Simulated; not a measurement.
A free-standing 1T monolayer of GeF2, relaxed with r2SCAN. The sheet's in-plane cell has a = 3.570 Å, b = 3.570 Å (γ = 120.0°), and its outermost atoms lie 1.89 Å apart along the normal. Around Ge lie 6 F at 2.27 Å; around F lie 3 Ge at 2.27 Å.

```xyz
3
Lattice="3.5700 0.0000 0.0000 -1.7850 3.0917 0.0000 0.0000 0.0000 27.7333" Properties=species:S:1:pos:R:3 pbc="T T F"
Ge    0.0000    0.0000    9.0000
F     0.0000    2.0612    9.9465
F     1.7850    1.0306    8.0535
```
The sheet repeats along a and b alone.

4 runs of the program on this cell differ in the functional (and in the settings that go with it). Levels are in eV from each run's valence top; v1 is the last filled band, c1 the first empty one.

Run A, mean stress +0.3 N/m (compression positive):
```
point     v2     v1    c1    c2
    Γ  -3.72  -2.43  4.55  7.75
    M  -3.75  -0.34  5.86  7.65
    K  -3.67   0.00  7.12  7.97
```

Run B, mean stress +0.3 N/m (compression positive):
```
point     v2     v1    c1    c2
    Γ  -3.71  -2.41  3.79  7.18
    M  -3.74  -0.34  5.10  6.88
    K  -3.65   0.00  6.34  7.20
```

Run C, mean stress 0.0 N/m (compression positive):
```
point     v2     v1    c1    c2
    Γ  -3.21  -2.22  2.86  6.81
    M  -3.24  -0.32  4.17  5.88
    K  -3.17   0.00  5.29  6.25
```

Run D, mean stress -0.1 N/m (compression positive):
```
point     v2     v1    c1    c2
    Γ  -3.49  -2.33  3.61  7.33
    M  -3.52  -0.33  4.94  6.68
    K  -3.44   0.00  6.10  7.05
```

Problem. Match the runs to r2SCAN, r2SCANh, HSE06, PBE0.

Solution. A is PBE0, B is HSE06, C is r2SCAN, D is r2SCANh. In order of the gap: r2SCAN 2.86, r2SCANh 3.61, HSE06 3.79, PBE0 4.55 eV.

Note: simulated data, non-magnetic, for a generated structure that need not be the stable one.

The runs are scalar-relativistic, without spin-orbit coupling.

The stress of a hybrid is loosely converged in these runs.

The meshes of the hybrids are coarse, so their gaps aren't converged to the digits shown.

Time and hardware: 7 timed runs behind this (inputs of 3 atoms) needed 3.9 s to 2.6 min of wall time each (median 44 s), on 2 threads of AMD EPYC 7R13 (Zen 3), plus one NVIDIA H100 GPU for 5 of the runs. Among them: PBE band structure, 3.9 s on 2 threads; r2SCAN relaxation, 20 s on one NVIDIA H100 GPU, with 2 threads; PBE0 single point, 49 s on one NVIDIA H100 GPU, with 2 threads; PBE relaxation, 2.6 min on one NVIDIA H100 GPU, with 2 threads. The times give a sense of scale, and aren't a controlled comparison. The hosts were shared with other jobs. The program was a development build.
